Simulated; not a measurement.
All numbers below come from DFT PBE, scalar-relativistic, plane waves, PAW. All cells share a 420 eV cutoff and Γ-centred k meshes spaced at most about 0.3 Å⁻¹ (about 0.25 or finer for metals, 2π included). No spin polarisation.

Temperature and zero-point effects are left out.

Question: Order these relaxed structures of NaAl2O3 by energy, lowest first, with the energy over the lowest of them.
A. Space group P-3m1 (No. 164), trigonal, a = 2.929 Å, c = 11.826 Å. Na has 6 Na at 2.93 Å; Al has 3 O at 1.82 Å and 3 O at 2.18 Å; O on a site of symmetry -3m is surrounded by 6 Al at 2.18 Å; around O on a site of symmetry 3m lie 3 Al at 1.82 Å.
B. Space group Cm (No. 8), monoclinic, a = 5.400 Å, b = 9.352 Å, c = 3.632 Å, β = 90.6°. Around Na lie 6 O at 2.62–2.67 Å; Al is surrounded by 3 O at 1.74 Å; O on a site of symmetry 1 is surrounded by 2 Al at 1.74 Å and 2 Na at 2.63–2.66 Å; around O on a site of symmetry m lie 2 Al at 1.74 Å and 2 Na at 2.62–2.67 Å.
C. Space group P6/mmm (No. 191), hexagonal, a = 5.898 Å, c = 4.235 Å. Na is surrounded by 6 O at 2.95 Å and 6 Al at 3.41 Å; Al is surrounded by 3 O at 1.70 Å, 3 Na at 3.41 Å and 3 Al at 3.41 Å; O is surrounded by 2 Al at 1.70 Å, 4 O at 2.95 Å and 2 Na at 2.95 Å.
D. Space group C2/m (No. 12), monoclinic, a = 5.769 Å, b = 8.907 Å, c = 3.313 Å, β = 100.7°. Na has 4 O at 2.65 Å, 2 O at 3.05 Å and 6 Al at 3.15–3.19 Å; Al is surrounded by 2 O at 1.73 Å, 2 O at 2.08 Å, 1 Al at 2.53 Å and 3 Na at 3.15–3.19 Å; O on a site of symmetry -1 is surrounded by 2 Al at 1.73 Å and 2 Na at 2.65 Å; O on a site of symmetry 2/m is surrounded by 4 Al at 2.08 Å, 4 O at 2.98 Å and 2 Na at 3.05 Å.

Answer: A (0 meV/atom), B (74 meV/atom), C (175 meV/atom), D (187 meV/atom). Counting O atoms around Al and Na (those within 1.25 times the shortest such distance or 1.15 times the sum of covalent radii, 1.27 where that leaves under three; a plus sign parts nearer from farther groups; the shortest distance is added where it exceeds 1.18 times the sum of covalent radii): A has Na 6+6 from 4.2 Å, Al 3+3; B has Na 6, Al 3; C has Na 6 from 2.9 Å, Al 3; D has Na 4+2, Al 2+2. All come from invented guesses. The lowest form computed isn't among them: it has space group P1 (No. 1), 15.6 Å³/atom and lies 112 meV/atom below the best shown.

For metals, differences of a few meV/atom aren't resolved. No dispersion correction is applied, so the spacing and binding between layers, chains or molecules are poorly described (P-3m1, P6/mmm), and this can change margins and order among such cells. In P-3m1, Cm, P6/mmm, C2/m an odd number of electrons in the primitive cell allows no gap without spin; a larger cell or a magnetic state could open one. Cells relaxed within their symmetry can be saddle points. Some candidate types were left out of the draw beforehand, so a known form may be missing.
